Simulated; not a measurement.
Method: DFT PBE, scalar-relativistic, plane waves, PAW. All cells share a 420 eV cutoff and Γ-centred k meshes spaced at most about 0.3 Å⁻¹ (about 0.25 or finer for metals, 2π included). Cells run with spin keep no moment; the others have no spin polarisation.

Each guess is relaxed in cell and atoms at zero pressure, on a coarse mesh first where it starts far from rest and then on a converged one. The steps can't lower the symmetry of the start, but it can rise. Energies are static (0 K, no zero-point motion).

Two unrelaxed guesses for Ti₂Te₂Pt:

A.

```
Ti Te Pt
1.0
     4.10504    0.00000    0.00000
    -2.05252    3.55507    0.00000
     0.00000    0.00000    7.30120
Ti Te Pt
2 2 1
Direct
  0.66667 0.33333 0.29584
  0.33333 0.66667 0.70416
  0.33333 0.66667 0.36567
  0.66667 0.33333 0.63433
  0.00000 0.00000 0.00000
```

B.

```
Ti Te Pt
1.0
     5.87236    0.00000    0.00000
    -2.93618    5.08561    0.00000
     0.00000    0.00000    4.40643
Ti Te Pt
2 2 1
Direct
  0.33333 0.66667 0.92823
  0.66667 0.33333 0.92823
  0.33333 0.66667 0.45496
  0.66667 0.33333 0.45496
  0.00000 0.00000 0.02944
```

Problem. Where do they end, and which end is lower?

Solution. A ends lower, by 0.77 eV/atom. A: P-3m1 at 21.3 Å³/atom → P-3m1 at 25.6 Å³/atom; B: P6mm at 26.3 Å³/atom → P6/mmm at 23.8 Å³/atom. Counting Te atoms around Pt and Ti (those within 1.25 times the shortest such distance or 1.15 times the sum of covalent radii; a plus sign parts nearer from farther groups; the shortest distance is added where it is long for a bond), the end of A has Ti 3+1, Pt 6 from 3.3 Å and the end of B has Ti 2, Pt 12 from 4.0 Å. The end of B holds Te–Te nets (shortest 2.88 Å); in the end of A the shortest Te–Te distance is 4.24 Å. End of A. Conventional cell: a = 4.355 Å, c = 7.791 Å. Ti is surrounded by 3 Pt at 2.68 Å, 3 Te at 2.82 Å, 1 Te at 3.11 Å and 3 Ti at 3.11 Å; Te has 3 Ti at 2.82 Å, 1 Ti at 3.11 Å and 3 Pt at 3.33 Å; around Pt lie 6 Ti at 2.68 Å and 6 Te at 3.33 Å. End of B. Conventional cell: a = 4.991 Å, c = 5.520 Å. Around Ti lie 2 Te at 2.76 Å, 3 Ti at 2.88 Å and 3 Pt at 2.88 Å; Te has 2 Ti at 2.76 Å and 3 Te at 2.88 Å; Pt is surrounded by 6 Ti at 2.88 Å.

Ends held by symmetry can be saddle points. Weakly bound directions are ill-defined at this level, which has no dispersion term (P-3m1), and this can change margins and order among such cells. Spin–orbit coupling, which can matter for Pt and Te, is left out.
